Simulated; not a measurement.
Method: DFT PBE, scalar-relativistic, plane waves, PAW. All cells share a 420 eV cutoff and Γ-centred k meshes spaced at most about 0.3 Å⁻¹ (about 0.25 or finer for metals, 2π included). No spin polarisation.

Each guess is relaxed in cell and atoms at zero pressure, on a coarse mesh first where it starts far from rest and then on a converged one. The steps can't lower the symmetry of the start, but it can rise. Energies are static (0 K, no zero-point motion).

Two unrelaxed guesses for LuBr₅:

A.

Space group P3m1 (No. 156). a = 5.613 Å, b = 5.613 Å, c = 8.498 Å, α = 90.00°, β = 90.00°, γ = 120.00°
```tsv
atom	site	symmetry	x	y	z
Lu	1a	3m.	0.0000	0.0000	0.5116
Br	1c	3m.	0.6667	0.3333	0.7760
Br	3d	.m.	0.4930	0.5070	0.9619
Br	1a	3m.	0.0000	0.0000	0.9133
```

B.

Space group P6/mmm (No. 191). a = 6.638 Å, b = 6.638 Å, c = 5.289 Å, α = 90.00°, β = 90.00°, γ = 120.00°
| atom | site | symmetry | x | y | z |
| --- | --- | --- | --- | --- | --- |
| Lu | 1a | 6/mmm | 0.0000 | 0.0000 | 0.0000 |
| Br | 2c | -6m2 | 0.3333 | 0.6667 | 0.0000 |
| Br | 3g | mmm | 0.5000 | 0.0000 | 0.5000 |

**Question.** Which guess leads to the lower structure, and by how much?

**Answer.** A ends lower, by 208 meV/atom. A: P3m1 at 38.6 Å³/atom → P3m1 at 37.5 Å³/atom; B: P6/mmm at 33.6 Å³/atom → P6/mmm at 33.2 Å³/atom. Counting Br atoms around Lu (those within 1.25 times the shortest such distance or 1.15 times the sum of covalent radii; a plus sign parts nearer from farther groups), the end of A has Lu 1+9 and the end of B has Lu 6. End of A. Conventional cell: a = 5.772 Å, c = 7.808 Å. Around Lu lie 1 Br at 2.50 Å and 9 Br at 3.47–3.51 Å; Br on a site of symmetry 3m has 6 Br at 3.45–3.61 Å and 3 Lu at 3.51 Å; Br on a site of symmetry m is surrounded by 4 Br at 2.87–2.90 Å, 1 Br at 3.45 Å and 2 Lu at 3.47 Å; 1 more site not described. End of B. Conventional cell: a = 5.577 Å, c = 7.389 Å. Around Lu lie 6 Br at 3.22 Å; around Br on a site of symmetry -6m2 lie 3 Lu at 3.22 Å, 3 Br at 3.22 Å and 6 Br at 4.03 Å; Br on a site of symmetry mmm has 4 Br at 2.79 Å and 4 Br at 4.03 Å.

Ends held by symmetry can be saddle points. Neither end is the lowest form computed: that has space group P-62m (No. 189) and lies 0.35 eV/atom below the better end. Weakly bound directions are ill-defined at this level, which has no dispersion term (P3m1, P6/mmm), and this can change margins and order among such cells. Some types were kept out of the candidates beforehand, so the set may lack a known form.
